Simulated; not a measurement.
Theory: DFT PBE, scalar-relativistic, plane waves, PAW. All cells share a 420 eV cutoff and Γ-centred k meshes spaced at most about 0.3 Å⁻¹ (about 0.25 or finer for metals, 2π included). No spin polarisation.

Each guess is relaxed in cell and atoms at zero pressure, on a coarse mesh first where it starts far from rest and then on a converged one. The steps can't lower the symmetry of the start, but it can rise. Energies are static (0 K, no zero-point motion).

Two unrelaxed guesses for Zr₄H:

Guess 1.

```
Zr H
1.0
    -2.07318    2.07318    5.22939
     2.07318   -2.07318    5.22939
     2.07318    2.07318   -5.22939
Zr H
4 1
Direct
  0.25000 0.75000 0.50000
  0.75000 0.25000 0.50000
  0.38296 0.38296 0.00000
  0.61704 0.61704 0.00000
  0.00000 0.00000 0.00000
```

Guess 2.

```
Zr H
1.0
     4.49693    0.00000    0.00000
     0.00000    4.49693    0.00000
     0.00000    0.00000    3.29491
Zr H
4 1
Direct
  0.67360 0.78938 0.00000
  0.32640 0.21062 0.00000
  0.21062 0.67360 0.00000
  0.78938 0.32640 0.00000
  0.00000 0.00000 0.50000
```

**Question.** Where do they end, and which end is lower?

**Answer.** Guess 2 ends lower, by 0.55 eV/atom. Guess 1: I4/mmm at 18.0 Å³/atom → I4/mmm at 22.2 Å³/atom; Guess 2: P4/m at 13.3 Å³/atom → P4/m at 19.8 Å³/atom. Counting Zr atoms around H (those within 1.25 times the shortest such distance or 1.15 times the sum of covalent radii, 1.27 where that leaves under three; the shortest distance is added where it exceeds 1.18 times the sum of covalent radii), the end of guess 1 has H 8 from 3.0 Å and the end of guess 2 has H 8. End of guess 1. Conventional cell: a = 3.791 Å, c = 15.416 Å. Around Zr on a site of symmetry -4m2 lie 4 Zr at 2.68 Å, 4 Zr at 3.18 Å and 4 Zr at 3.79 Å; Zr on a site of symmetry 4mm has 1 Zr at 2.60 Å, 4 H at 2.98 Å, 4 Zr at 3.18 Å and 4 Zr at 3.79 Å; around H lie 8 Zr at 2.98 Å. End of guess 2. Conventional cell: a = 5.757 Å, c = 2.982 Å. Around Zr lie 2 H at 2.57 Å and 7 Zr at 2.95–3.01 Å; H has 8 Zr at 2.57 Å and 2 H at 2.98 Å.

Ends held by symmetry can be saddle points. Neither end is the lowest form computed: that has space group Amm2 (No. 38) and lies 0.53 eV/atom below the better end. Even the lowest of the cells shown lies +0.43 eV/atom against the elements. With hydrogen, zero-point motion can shift such differences by 10 meV/atom or more. Some candidate types were left out of the draw beforehand, so a known form may be missing.
